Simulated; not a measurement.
Molecular dynamics on a 2×2×2 supercell (24 atoms) of PdS₂ (CdI2 type), relaxed with r2SCAN+rVV10. Forces come from PBE: a Nosé-Hoover thermostat at fixed volume, 600 K, steps of 1.5 fs. Spin polarisation is off, nuclei are classical, and the run is far too short for thermal averages. The structure comes from a prototype and may be hypothetical.

```yaml
crystal:
  lattice:
    - [7.1195409005, -1.0e-10, 0.0]
    - [-3.5597704502, 6.1657032831, 0.0]
    - [0.0, 0.0, 9.5331404926]
  atoms:
    - { symbol: Pd, position: [0.0, 0.0, 0.0] }
    - { symbol: S, position: [0.1666666667, 0.3333333333, 0.1291268107] }
    - { symbol: S, position: [0.3333333333, 0.1666666667, 0.3708731893] }
    - { symbol: Pd, position: [0.0, 0.0, 0.5] }
    - { symbol: S, position: [0.1666666667, 0.3333333333, 0.6291268107] }
    - { symbol: S, position: [0.3333333333, 0.1666666667, 0.8708731893] }
    - { symbol: Pd, position: [0.0, 0.5, 0.0] }
    - { symbol: S, position: [0.1666666667, 0.8333333333, 0.1291268107] }
    - { symbol: S, position: [0.3333333333, 0.6666666667, 0.3708731893] }
    - { symbol: Pd, position: [0.0, 0.5, 0.5] }
    - { symbol: S, position: [0.1666666667, 0.8333333333, 0.6291268107] }
    - { symbol: S, position: [0.3333333333, 0.6666666667, 0.8708731893] }
    - { symbol: Pd, position: [0.5, 0.0, 0.0] }
    - { symbol: S, position: [0.6666666667, 0.3333333333, 0.1291268107] }
    - { symbol: S, position: [0.8333333333, 0.1666666667, 0.3708731893] }
    - { symbol: Pd, position: [0.5, 0.0, 0.5] }
    - { symbol: S, position: [0.6666666667, 0.3333333333, 0.6291268107] }
    - { symbol: S, position: [0.8333333333, 0.1666666667, 0.8708731893] }
    - { symbol: Pd, position: [0.5, 0.5, 0.0] }
    - { symbol: S, position: [0.6666666667, 0.8333333333, 0.1291268107] }
    - { symbol: S, position: [0.8333333333, 0.6666666667, 0.3708731893] }
    - { symbol: Pd, position: [0.5, 0.5, 0.5] }
    - { symbol: S, position: [0.6666666667, 0.8333333333, 0.6291268107] }
    - { symbol: S, position: [0.8333333333, 0.6666666667, 0.8708731893] }
kpoints:
  mp_grid: { grid: [3, 3, 2] }
hamiltonian:
  xc: pbe
scf:
  occupations: { method: fermi_dirac, width: 0.052 }
md:
  ensemble: nvt_nose_hoover
  temperature: 600
  timestep: 1.5
  n_steps: 20
  initial_velocities: maxwell_boltzmann
  seed: 8154
```

Command: `dft run input.yaml --threads 4 --pin off --max-ram 3686MiB --backend cpu --events-out ev --progress --plain --runs-dir out`. Wall time 6.9 min on 4 threads of AMD EPYC (Zen 3), on a shared host, load about 0.9 per core; peak host memory 1.8 GiB.

| step | t (fs) | T (K) | free energy F from step 0 (meV/atom) | kinetic energy (meV/atom) | largest force (eV/Å) |
| --- | --- | --- | --- | --- | --- |
| 0 | 0 | 600 | 0.0 | 74.3 | 0.12 |
| 1 | 1.5 | 598 | 0.2 | 74.1 | 0.24 |
| 2 | 3 | 591 | 1.1 | 73.2 | 0.39 |
| 3 | 4.5 | 578 | 2.8 | 71.5 | 0.57 |
| 4 | 6 | 559 | 5.1 | 69.2 | 0.74 |
| 5 | 7.5 | 535 | 8.0 | 66.3 | 0.93 |
| 6 | 9 | 507 | 11.5 | 62.8 | 1.11 |
| 7 | 10.5 | 476 | 15.4 | 59.0 | 1.30 |
| 8 | 12 | 442 | 19.6 | 54.8 | 1.47 |
| 9 | 13.5 | 406 | 24.1 | 50.3 | 1.66 |
| 10 | 15 | 370 | 28.6 | 45.8 | 1.82 |
| 11 | 16.5 | 334 | 33.1 | 41.4 | 1.97 |
| 12 | 18 | 299 | 37.5 | 37.1 | 2.11 |
| 13 | 19.5 | 267 | 41.5 | 33.0 | 2.21 |
| 14 | 21 | 237 | 45.2 | 29.4 | 2.29 |
| 15 | 22.5 | 212 | 48.5 | 26.2 | 2.34 |
| 16 | 24 | 190 | 51.2 | 23.5 | 2.36 |
| 17 | 25.5 | 173 | 53.4 | 21.4 | 2.35 |
| 18 | 27 | 161 | 54.9 | 19.9 | 2.30 |
| 19 | 28.5 | 154 | 55.9 | 19.0 | 2.23 |
| 20 | 30 | 151 | 56.3 | 18.7 | 2.13 |

The temperature goes from 600 K to 151 K in 30 fs. The thermostat hasn't had time to restore it. The atoms start on their lattice sites with kinetic energy alone, so much of it first passes into potential energy. By the last step the atoms have moved 0.12 Å in the root mean square, the drift of the whole cell taken out, 0.20 Å at most.

Positions (Å) and forces (eV/Å) at step 20:
```
Pd  -0.076  -0.047  -0.026     0.358   0.561  -0.083
S   -0.064   2.133   1.257    -0.172  -0.858  -0.009
S    1.808   1.149   3.593     0.116  -0.508  -0.479
Pd   0.017   0.067   4.819     0.132  -1.850  -1.042
S   -0.031   1.945   5.976     0.611   1.699   0.982
S    1.843   0.968   8.265    -0.683  -0.065   0.435
Pd  -1.743   3.019  -0.079    -1.347   1.014   0.353
S   -1.838   5.238   1.284     0.012  -1.043  -0.448
S    0.048   4.122   3.387    -0.020   0.162   0.918
Pd  -1.723   3.084   4.785    -0.158  -0.234  -0.958
S   -1.825   5.017   6.016     0.489   1.350   0.138
S    0.080   4.113   8.200    -0.533  -0.119   0.438
Pd   3.575  -0.086   0.052    -0.620   1.109  -0.534
S    3.354   2.080   1.208     1.531  -0.686   0.460
S    5.441   1.060   3.476    -0.655   0.001   0.342
Pd   3.559   0.070   4.737     0.454  -0.894   0.321
S    3.575   2.125   6.045     0.239  -0.447  -0.015
S    5.223   1.014   8.185     0.714  -0.326   0.648
Pd   1.682   3.074   0.052     0.522   0.237  -1.001
S    1.765   5.165   1.375     0.012  -0.312  -0.563
S    3.642   4.186   3.511     0.109  -0.127   0.209
Pd   1.887   3.134   4.788    -1.167  -0.128  -0.463
S    1.789   5.064   6.026    -0.337   1.127   0.020
S    3.481   4.010   8.256     0.392   0.336   0.330
```

Overlapping bands make a metal at that level, for which these meshes are coarse; small forces, stresses and energy differences are uncertain. A small overlap in a semilocal functional can be an artefact that a hybrid or GW lifts.
